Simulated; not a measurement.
Equation of state of rhenium, hcp

All numbers below come from DFT, RPBE, plane waves (420 eV) with PAW, scalar-relativistic. The PAW files were generated under PBE, with cores re-solved for the functional.

The cell is scaled uniformly from the relaxed one, with fractional coordinates and shape fixed. Energies are extrapolated to zero smearing, pressures are those at the given smearing. Magnetic state: spin not included.

```csv
V (Å³/atom),E − E₀ (meV/atom),P (GPa)
13.300,299.4,59.72
13.905,122.4,35.36
14.510,27.9,15.78
15.114,-0.1,0.03
15.719,25.3,-12.61
16.323,93.5,-22.74
16.928,195.8,-30.80
```

Question: Fit a third-order Birch-Murnaghan equation.

Answer: V₀ = 15.11 Å³/atom, B₀ = 352 GPa, B₀′ = 4.5.

Time and hardware: 7 timed runs behind this (RPBE equation of state; inputs of 2 atoms) needed 1.4 to 1.7 s of wall time each (median 1.5 s), on 4 threads (processor not recorded). The program was a development build.
